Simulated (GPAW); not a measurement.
# CeS (Fm-3m) in GPAW: a series of runs

One crystal, CeS, is run at these levels: LDA+U, PBE; tasks: single point.

All numbers are computed with GPAW 26.7.0; they aren't measurements. Logs are shortened: lines on timing, memory, paths and dates and some standing lists are left out, and cuts for length are marked. The log counts tension as positive stress, the text compression.

**1. The structure**

The structure is cubic, space group Fm-3m (No. 225). Conventional cell: a = 5.766 Å, b = 5.766 Å, c = 5.766 Å, α = 90.00°, β = 90.00°, γ = 90.00°. Ce (site symmetry m-3m) is surrounded by 6 S at 2.88 Å. S (site symmetry m-3m) is surrounded by 6 Ce at 2.88 Å.

The cell comes from a database or a generator and needn't be the stable form of this composition.

**2. Single point, LDA+U**

run.py

```python
from ase.dft.bandgap import bandgap
from ase.io import read, write
from ase.units import Bohr, GPa
from gpaw import GPAW, PW
from gpaw.elf import elf_from_dft_calculation

atoms = read('CeS.xyz')

calc = GPAW(mode=PW(800),
            xc='LDA',
            kpts={'size': (6, 6, 6), 'gamma': True},
            occupations={'name': 'methfessel-paxton', 'order': 0, 'width': 0.05},
            setups={'Ce': ':f,6.0'},
            nbands=22,
            convergence={'density': 1e-05, 'energy': 1e-05},
            maxiter=150,
            txt='gpaw.txt')
atoms.calc = calc
energy = atoms.get_potential_energy()
forces = atoms.get_forces()
stress = atoms.get_stress()
calc.write('gs.gpw')
write('result.traj', atoms)
print(f'Energy: {energy:.6f} eV')
print('Forces (eV/A):')
print(forces.round(4))
print('Stress (GPa):', (stress / GPa).round(3))
print('Fermi level:', round(calc.get_fermi_level(), 4), 'eV')
print(f'Gap: {bandgap(calc)[0]:.4f} eV, direct: {bandgap(calc, direct=True)[0]:.4f} eV')

# fields on the real-space grid
write('density.cube', atoms, data=calc.get_pseudo_density() * Bohr**3)
write('potential.cube', atoms, data=calc.get_electrostatic_potential())
write('elf.cube', atoms, data=elf_from_dft_calculation(calc).data)
```

CeS.xyz

```xyz
2
Lattice="0.0000000000 2.8830000200 2.8830000200 2.8830000200 0.0000000000 2.8830000200 2.8830000200 2.8830000200 0.0000000000" Properties=species:S:1:pos:R:3 pbc="T T T"
Ce     2.8830000200      2.8830000200      2.8830000200
S      0.0000000000      0.0000000000      0.0000000000
```

Potentials or basis: the program's PAW data sets (release 1.2.1) made for this functional, pw.

The run is started by

```console
$ OMP_NUM_THREADS=1 python run.py
```

gpaw.txt:

```text
__  _  _
 | _ |_)|_||  |
 |__||  | ||/\| - 26.7.0

Input parameters:
  mode=PW(ecut=800.0),
  convergence={'density': 1e-05, 'energy': 1e-05},
  kpts=MonkhorstPack(size=(6, 6, 6), gamma=True),
  maxiter=150,
  nbands=22,
  occupations=Occupations(name='methfessel-paxton', order=0, width=0.05),
  setups={'Ce': ':f,6.0'},
  xc=XC(name='LDA')

Diagonalizing LCAO Hamiltonian
Converting LCAO to pw mode

                Ce

       S

Atoms  # Å, Bohr magnetons
|   | symbol |        x |        y |        z |    initial magnetic moments |
|---|--------|----------|----------|----------|-----------------------------|
| 0 |     Ce | 2.883000 | 2.883000 | 2.883000 | ( 0.0000,  0.0000,  0.0000) |
| 1 |      S | 0.000000 | 0.000000 | 0.000000 | ( 0.0000,  0.0000,  0.0000) |

Unit cell  # Å
| periodic |        x |        y |        z |  lengths |    angles |
|----------|----------|----------|----------|----------|-----------|
|      yes | 0.000000 | 2.883000 | 2.883000 | 4.077178 | 60.000000 |
|      yes | 2.883000 | 0.000000 | 2.883000 | 4.077178 | 60.000000 |
|      yes | 2.883000 | 2.883000 | 0.000000 | 4.077178 | 60.000000 |

Number of symmetries: 48
Symmetry operations  # r_c * U_cc + t_c -> r_c
|    | kind |            matrix            |
|----|------|------------------------------|
|  0 |  σ   |  1, 0, 0,  1, 0,-1,  1,-1, 0 |
|  1 |  C2  |  1, 0, 0,  1,-1, 0,  1, 0,-1 |
|  2 |  E   |  1, 0, 0,  0, 1, 0,  0, 0, 1 |
|  3 |  σ   |  1, 0, 0,  0, 0, 1,  0, 1, 0 |
|  4 |  C4  |  1, 0,-1,  1, 0, 0,  1,-1, 0 |
|  5 |  S6  |  1, 0,-1,  1,-1, 0,  1, 0, 0 |
|  6 |  σ   |  1, 0,-1,  0, 1,-1,  0, 0,-1 |
|  7 |  C3  |  1, 0,-1,  0, 0,-1,  0, 1,-1 |
|  8 |  S6  |  1,-1, 0,  1, 0, 0,  1, 0,-1 |
|  9 |  C4  |  1,-1, 0,  1, 0,-1,  1, 0, 0 |
| 10 |  C3  |  1,-1, 0,  0,-1, 1,  0,-1, 0 |
| 11 |  σ   |  1,-1, 0,  0,-1, 0,  0,-1, 1 |
| 12 |  σ   |  0, 1, 0,  1, 0, 0,  0, 0, 1 |
| 13 |  C4  |  0, 1, 0,  0, 1,-1, -1, 1, 0 |
| 14 |  C3  |  0, 1, 0,  0, 0, 1,  1, 0, 0 |
| 15 |  S6  |  0, 1, 0, -1, 1, 0,  0, 1,-1 |
| 16 |  C2  |  0, 1,-1,  1, 0,-1,  0, 0,-1 |
| 17 |  σ   |  0, 1,-1,  0, 1, 0, -1, 1, 0 |
| 18 |  S4  |  0, 1,-1,  0, 0,-1,  1, 0,-1 |
| 19 |  C4  |  0, 1,-1, -1, 1, 0,  0, 1, 0 |
| 20 |  C3  |  0, 0, 1,  1, 0, 0,  0, 1, 0 |
| 21 |  σ   |  0, 0, 1,  0, 1, 0,  1, 0, 0 |
| 22 |  S6  |  0, 0, 1,  0,-1, 1, -1, 0, 1 |
| 23 |  C4  |  0, 0, 1, -1, 0, 1,  0,-1, 1 |
| 24 |  S4  |  0, 0,-1,  1, 0,-1,  0, 1,-1 |
| 25 |  C3  |  0, 0,-1,  0, 1,-1,  1, 0,-1 |
| 26 |  C2  |  0, 0,-1,  0,-1, 0, -1, 0, 0 |
| 27 |  S6  |  0, 0,-1, -1, 0, 0,  0,-1, 0 |
| 28 |  S4  |  0,-1, 1,  1,-1, 0,  0,-1, 0 |
| 29 |  C4  |  0,-1, 1,  0, 0, 1, -1, 0, 1 |
| 30 |  C2  |  0,-1, 1,  0,-1, 0,  1,-1, 0 |
| 31 |  σ   |  0,-1, 1, -1, 0, 1,  0, 0, 1 |
| 32 |  C3  |  0,-1, 0,  1,-1, 0,  0,-1, 1 |
| 33 |  S6  |  0,-1, 0,  0, 0,-1, -1, 0, 0 |
| 34 |  S4  |  0,-1, 0,  0,-1, 1,  1,-1, 0 |
| 35 |  C2  |  0,-1, 0, -1, 0, 0,  0, 0,-1 |
| 36 |  C2  | -1, 1, 0,  0, 1, 0,  0, 1,-1 |
| 37 |  S6  | -1, 1, 0,  0, 1,-1,  0, 1, 0 |
| 38 |  S4  | -1, 1, 0, -1, 0, 1, -1, 0, 0 |
| 39 |  C3  | -1, 1, 0, -1, 0, 0, -1, 0, 1 |
| 40 |  S6  | -1, 0, 1,  0, 0, 1,  0,-1, 1 |
| 41 |  C2  | -1, 0, 1,  0,-1, 1,  0, 0, 1 |
| 42 |  C3  | -1, 0, 1, -1, 1, 0, -1, 0, 0 |
| 43 |  S4  | -1, 0, 1, -1, 0, 0, -1, 1, 0 |
| 44 |  C2  | -1, 0, 0,  0, 0,-1,  0,-1, 0 |
| 45 |  i   | -1, 0, 0,  0,-1, 0,  0, 0,-1 |
| 46 |  σ   | -1, 0, 0, -1, 1, 0, -1, 0, 1 |
| 47 |  C2  | -1, 0, 0, -1, 0, 1, -1, 1, 0 |

BZ-sampling:
  Number of BZ points: 216
  Number of IBZ points: 16

[... 72 lines left out ...]

  S:
    name:    Sulfur
    Z:       16.0
    valence: 6
    core:    10
    charge:  0.0  # [|e|]
    compensation charges:
      type: gauss
      rc: 0.24  # [Å]
      lmax: 2
    cutoffs:
      filter: 1.77  # [Å]
      core: 1.66  # [Å]
    projectors
    | kind |    occ | energy [eV] | rcut [Å] |
    |------|--------|-------------|----------|
    |   3s |  2.000 |     -17.278 |    0.974 |
    |   3p |  4.000 |      -7.106 |    0.979 |
    |    s |        |       9.933 |    0.974 |
    |    p |        |      20.105 |    0.979 |
    |    d |        |       0.000 |    0.900 |

    Using partial waves for S as LCAO basis

Reference energy: -251750.135869  # eV

eigensolver:
  PPCG
  Converge bands: occupied
  niter=2

density mixing:
  MSR1-Mixer
  Pratt-step length: 0.05
  Maximum mixing coefficient: 0.75
  Old densities: 10
  SVD Regularization: 0.005
  Good broyden scale: 1.0
  Trust region scale: 1.0
  Backstep threshold: 4.0
  History deletion threshold: 6.0
  Fourier metric: weight=20.0, sigma=0.015

occupation numbers:
  Methfessel-Paxton:
    width: 0.0500  # eV
    order: 0

poisson solver:
  ecut: 6400.0  # eV

xc functional:
  name: None

convergence criteria:
- Maximum integral of absolute [dens]ity change: 1e-05 electrons / valence electron
- Maximum [total energy] change in last 3 cyles: 1e-05 eV / valence electron
- Maximum integral of absolute [eigenst]ate change: 4e-08 eV^2 / valence electron
maximum number of iterations: 150

SCF iterations
|iter     | |      energy | eigst |  dens |
|---------|-|-------------|-------|-------|
|iter:   1| |  -15.020036 | +0.12 |       |
|iter:   2| |  -14.384768 | -2.17 | -1.01 |
|iter:   3| |  -14.170737 | -0.36 | -1.07 |
|iter:   4| |  -12.923438 | -1.25 | -0.92 |
|iter:   5| |  -12.922607 | -3.25 | -1.85 |
|iter:   6| |  -12.937203 | -3.55 | -2.02 |
|iter:   7| |  -12.930419 | -3.35 | -2.03 |
|iter:   8| |  -12.931014 | -5.20 | -3.11 |
|iter:   9| |  -12.931819 | -5.18 | -3.38 |
|iter:  10| |  -12.931936 | -5.86 | -3.53 |
|iter:  11| |  -12.931977c| -6.38 | -4.02 |
|iter:  12| |  -12.931980c| -6.88 | -4.43 |
|iter:  13| |  -12.931979c| -7.89c| -5.19c|

Converged in 13 steps
Energy contributions relative to reference atoms: (reference = -251750.135869)

Energy contributions:
  Kinetic:         -32.189310
  Coulomb:          25.793447
  Zero:              1.278532
  External:          0.000000
  Xc:               -7.812195
  Entropy:          -0.004908
  Spinorbit:         0.000000
  ----------------------------
  Free energy:     -12.934433
  Extrapolated:    -12.931979

dipole moment: (-18.424467, -18.424467, -18.424467)  # |e|*Ang

Fermi level: 10.645
Eigenvalues  # (at kpt = [0.000, 0.000, 0.000])
| band index |      eig [eV] | occ [0-2] |
|------------|---------------|-----------|
|          0 |       -25.749 |     2.000 |
|        ... |               |           |
|          3 |        -8.001 |     2.000 |
|          4 |        -3.471 |     2.000 |
|          5 |         7.275 |     2.000 |
|          6 |         7.275 |     2.000 |
|          7 |         7.275 |     2.000 |
|          8 |        10.379 |     2.000 |
[... 8 lines left out ...]
|         17 |        11.666 |     0.000 |
|         18 |        11.666 |     0.000 |
|        ... |               |           |
|         21 |        18.069 |     0.000 |

No gap
No difference between direct/indirect transitions

Forces  # eV/Ang
|       x |        y |       z |
|---------|----------|---------|
| 0.00000 | -0.00000 | 0.00000 |  # Ce   0
| 0.00000 |  0.00000 | 0.00000 |  # S    1

Stress tensor  # eV/Ang^3
|         x |         y |         z |
|-----------|-----------|-----------|
|  0.072404 | -0.000000 | -0.000000 |
| -0.000000 |  0.072404 |  0.000000 |
| -0.000000 |  0.000000 |  0.072404 |

# Writing to gs.gpw (mode='')
```

Wall time 33 s (1 thread of Intel Xeon Platinum 8259CL at 2.50GHz (Skylake/Cascade Lake), shared host); peak memory 0.2 GiB.

Results:

```yaml
Free_energy: -12.9344 eV
Pressure: -11.6 GPa
Band_gap_on_the_k_mesh: none (metal or under the smearing width)
```

Caveat: one-centre terms of the f shell are cut off; the run has no spin polarisation; U without spin polarisation on a metal has little footing.

**3. Single point, PBE, collinear spin, zero start**

run.py

```python
from ase.dft.bandgap import bandgap
from ase.io import read, write
from ase.units import Bohr, GPa
from gpaw import GPAW, PW
from gpaw.elf import elf_from_dft_calculation

atoms = read('POSCAR')
atoms.set_initial_magnetic_moments([0.0, 0.0])

calc = GPAW(mode=PW(800),
            xc='PBE',
            kpts={'size': (6, 6, 6), 'gamma': True},
            occupations={'name': 'methfessel-paxton', 'order': 0, 'width': 0.05, 'fixmagmom': True},
            spinpol=True,
            nbands=22,
            convergence={'density': 1e-05, 'energy': 1e-05},
            maxiter=150,
            txt='gpaw.txt')
atoms.calc = calc
energy = atoms.get_potential_energy()
forces = atoms.get_forces()
stress = atoms.get_stress()
calc.write('gs.gpw')
write('result.traj', atoms)
print(f'Energy: {energy:.6f} eV')
print('Forces (eV/A):')
print(forces.round(4))
print('Stress (GPa):', (stress / GPa).round(3))
print('Moments:', calc.get_magnetic_moments().round(3))
print('Fermi levels:', calc.get_fermi_levels().round(4), 'eV')

# fields on the real-space grid
write('density.cube', atoms, data=calc.get_pseudo_density() * Bohr**3)
write('potential.cube', atoms, data=calc.get_electrostatic_potential())
write('spin.cube', atoms, data=(calc.get_pseudo_density(spin=0) - calc.get_pseudo_density(spin=1)) * Bohr**3)
write('elf.cube', atoms, data=elf_from_dft_calculation(calc).data)
```

POSCAR

```
CeS
1.0
    0.0000000000      2.8830000200      2.8830000200
    2.8830000200      0.0000000000      2.8830000200
    2.8830000200      2.8830000200      0.0000000000
Ce S
1 1
Direct
    0.5000000000      0.5000000000      0.5000000000
    0.0000000000      0.0000000000      0.0000000000
```

Potentials or basis: GPAW PAW data sets (gpaw-data 1.2.1), pw.

The run is started by

```console
$ OMP_NUM_THREADS=1 python run.py
```

Run time: 51 s. Hardware: 1 thread of Intel Xeon Platinum 8259CL at 2.50GHz (Skylake/Cascade Lake), shared host; peak memory 0.23 GiB.

It converged, with:

```yaml
Free_energy: -13.9110 eV
Pressure: -3.1 GPa
Net_moment: 0.00 μB per cell
```

Caveat: one-centre terms of the f shell are cut off; the gap line of the log is wrong at fixed moment; the magnetic or orbital state may not be the lowest; spin-orbit coupling is left out, which moves the levels of the heavy elements; the total moment is fixed, so each spin has its own Fermi level; without U or exact exchange the f levels are misplaced, which can close gaps and shift moments and volumes. The state reached can hang on the start; a lower one may exist.
